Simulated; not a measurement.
## O started at a second open point in wurtzite GaN, 97 atoms, charge 0

All numbers come from an electronic-structure code (PAW, plane waves, no spin–orbit coupling) at the single k point (¼, ¼, ¼) without its symmetry partners. The atoms were relaxed with PBEsol in a fixed cell; other functionals are single points on those atoms unless said otherwise. The valence top and gap of the host come from its small cell on a dense mesh, with the band extrema sought between the mesh points, lined up by the mean potential, PBEsol gap 1.87 eV, r²SCAN gap 2.35 eV.

Relaxed structure:

```yaml
crystal:
  lattice:
    - [9.54824, 0.00000, 0.00000]
    - [0.00000, 11.02535, 0.00000]
    - [0.00000, 0.00000, 10.37124]
  atoms:
    - { symbol: Ga, position: [0.16679, 0.08346, 0.25049] }
    - { symbol: Ga, position: [0.16605, 0.08247, 0.74955] }
    - { symbol: Ga, position: [0.00123, 0.33427, 0.25145] }
    - { symbol: Ga, position: [0.00123, 0.33454, 0.74891] }
    - { symbol: Ga, position: [0.50122, 0.08279, 0.25081] }
    - { symbol: Ga, position: [0.50124, 0.08420, 0.74924] }
    - { symbol: Ga, position: [0.33144, 0.33193, 0.24216] }
    - { symbol: Ga, position: [0.32616, 0.32668, 0.75862] }
    - { symbol: Ga, position: [0.16778, 0.58449, 0.25053] }
    - { symbol: Ga, position: [0.16898, 0.58385, 0.74891] }
    - { symbol: Ga, position: [0.00122, 0.83344, 0.24977] }
    - { symbol: Ga, position: [0.00120, 0.83223, 0.74970] }
    - { symbol: Ga, position: [0.83564, 0.08347, 0.25049] }
    - { symbol: Ga, position: [0.83642, 0.08254, 0.74953] }
    - { symbol: Ga, position: [0.67099, 0.33193, 0.24221] }
    - { symbol: Ga, position: [0.67625, 0.32672, 0.75862] }
    - { symbol: Ga, position: [0.50123, 0.58986, 0.23697] }
    - { symbol: Ga, position: [0.50125, 0.59648, 0.75714] }
    - { symbol: Ga, position: [0.33382, 0.83483, 0.25035] }
    - { symbol: Ga, position: [0.33317, 0.83682, 0.74933] }
    - { symbol: Ga, position: [0.83469, 0.58449, 0.25056] }
    - { symbol: Ga, position: [0.83362, 0.58387, 0.74893] }
    - { symbol: Ga, position: [0.66863, 0.83481, 0.25034] }
    - { symbol: Ga, position: [0.66933, 0.83685, 0.74935] }
    - { symbol: Ga, position: [0.00128, 0.16759, 0.50001] }
    - { symbol: Ga, position: [0.00129, 0.16791, 0.99979] }
    - { symbol: Ga, position: [0.33441, 0.16696, 0.49909] }
    - { symbol: Ga, position: [0.33394, 0.16409, 0.00131] }
    - { symbol: Ga, position: [0.16979, 0.41706, 0.49947] }
    - { symbol: Ga, position: [0.16602, 0.41803, 0.00081] }
    - { symbol: Ga, position: [0.00130, 0.66665, 0.49986] }
    - { symbol: Ga, position: [0.00131, 0.66681, 0.99964] }
    - { symbol: Ga, position: [0.66815, 0.16698, 0.49909] }
    - { symbol: Ga, position: [0.66865, 0.16412, 0.00131] }
    - { symbol: Ga, position: [0.50125, 0.42001, 0.45483] }
    - { symbol: Ga, position: [0.50129, 0.41787, 0.99515] }
    - { symbol: Ga, position: [0.33689, 0.66682, 0.49897] }
    - { symbol: Ga, position: [0.33153, 0.67014, 0.99914] }
    - { symbol: Ga, position: [0.16739, 0.91702, 0.49957] }
    - { symbol: Ga, position: [0.16692, 0.91746, 0.00005] }
    - { symbol: Ga, position: [0.83279, 0.41707, 0.49949] }
    - { symbol: Ga, position: [0.83656, 0.41804, 0.00084] }
    - { symbol: Ga, position: [0.66568, 0.66681, 0.49903] }
    - { symbol: Ga, position: [0.67110, 0.67013, 0.99914] }
    - { symbol: Ga, position: [0.50129, 0.91712, 0.49980] }
    - { symbol: Ga, position: [0.50130, 0.91732, 0.99970] }
    - { symbol: Ga, position: [0.83516, 0.91702, 0.49956] }
    - { symbol: Ga, position: [0.83566, 0.91748, 0.00006] }
    - { symbol: N, position: [0.00126, 0.16811, 0.18821] }
    - { symbol: N, position: [0.00128, 0.16789, 0.68810] }
    - { symbol: N, position: [0.33438, 0.16422, 0.18824] }
    - { symbol: N, position: [0.33265, 0.16454, 0.68749] }
    - { symbol: N, position: [0.16591, 0.41846, 0.18803] }
    - { symbol: N, position: [0.16965, 0.41650, 0.68793] }
    - { symbol: N, position: [0.00127, 0.66702, 0.18811] }
    - { symbol: N, position: [0.00134, 0.66579, 0.68775] }
    - { symbol: N, position: [0.66815, 0.16424, 0.18824] }
    - { symbol: N, position: [0.66989, 0.16463, 0.68747] }
    - { symbol: N, position: [0.50127, 0.41770, 0.18690] }
    - { symbol: N, position: [0.50121, 0.40534, 0.73849] }
    - { symbol: N, position: [0.33057, 0.66987, 0.18537] }
    - { symbol: N, position: [0.33325, 0.67101, 0.68860] }
    - { symbol: N, position: [0.16711, 0.91752, 0.18815] }
    - { symbol: N, position: [0.16592, 0.91706, 0.68753] }
    - { symbol: N, position: [0.83666, 0.41845, 0.18808] }
    - { symbol: N, position: [0.83293, 0.41651, 0.68798] }
    - { symbol: N, position: [0.67198, 0.66985, 0.18538] }
    - { symbol: N, position: [0.66936, 0.67103, 0.68867] }
    - { symbol: N, position: [0.50128, 0.91670, 0.18807] }
    - { symbol: N, position: [0.50129, 0.91789, 0.68786] }
    - { symbol: N, position: [0.83543, 0.91752, 0.18815] }
    - { symbol: N, position: [0.83659, 0.91715, 0.68751] }
    - { symbol: N, position: [0.16720, 0.08376, 0.43832] }
    - { symbol: N, position: [0.16668, 0.08344, 0.93777] }
    - { symbol: N, position: [0.00116, 0.33449, 0.43938] }
    - { symbol: N, position: [0.00123, 0.33419, 0.93710] }
    - { symbol: N, position: [0.50120, 0.08387, 0.43865] }
    - { symbol: N, position: [0.50121, 0.08380, 0.93752] }
    - { symbol: N, position: [0.33140, 0.33118, 0.43099] }
    - { symbol: N, position: [0.33092, 0.33098, 0.94581] }
    - { symbol: N, position: [0.16877, 0.58379, 0.43876] }
    - { symbol: N, position: [0.16763, 0.58374, 0.93696] }
    - { symbol: N, position: [0.00119, 0.83314, 0.43782] }
    - { symbol: N, position: [0.00120, 0.83314, 0.93799] }
    - { symbol: N, position: [0.83517, 0.08377, 0.43832] }
    - { symbol: N, position: [0.83570, 0.08345, 0.93774] }
    - { symbol: N, position: [0.67097, 0.33120, 0.43100] }
    - { symbol: N, position: [0.67151, 0.33104, 0.94582] }
    - { symbol: N, position: [0.50121, 0.59306, 0.42124] }
    - { symbol: N, position: [0.50123, 0.58896, 0.94460] }
    - { symbol: N, position: [0.33405, 0.83466, 0.43833] }
    - { symbol: N, position: [0.33377, 0.83610, 0.93733] }
    - { symbol: N, position: [0.83363, 0.58381, 0.43881] }
    - { symbol: N, position: [0.83483, 0.58375, 0.93698] }
    - { symbol: N, position: [0.66833, 0.83462, 0.43833] }
    - { symbol: N, position: [0.66864, 0.83612, 0.93734] }
    - { symbol: O, position: [0.50122, 0.47519, 0.62016] }
```

Chemical potentials μ are those of reference phases of the elements at zero temperature by the same functional (the usual solids, diamond for C, grey Sn, and the molecules H2, N2, O2, F2, Cl2, Br2 and S8).

```
functional  E(defect) − E(host) − Σ nμ + q·E_VBM (eV)  monopole (eV)  alignment (eV)  formation energy at E_F = VBM (eV)  moment (μB)            wall time, shared host
    PBEsol                                       1.65           0.00            0.00                                1.65  0 (no spin)  75 s on NVIDIA H100 (relaxation)
```

(1) Estimate the formation energy and moment that r²SCAN gives on these atoms.

r²SCAN one-electron levels near the gap (the ten most localised at most), from the host's valence top:

```csv
level (eV),spin,filling,atoms sharing it,element of the atom with most weight
-0.25,both,2.00,61.0,spread
-0.17,both,2.00,55.4,spread
-0.02,both,2.00,9.8,O
0.23,both,2.00,5.1,N
```

All elements are taken at their own reference at once; growth conditions shift these energies, within the limits that competing phases set.

One k point and a cell of this size can leave errors of several tenths of an eV in such numbers.

Answers

(1) 1.83 eV at E_F = VBM, moment 0 (no spin).
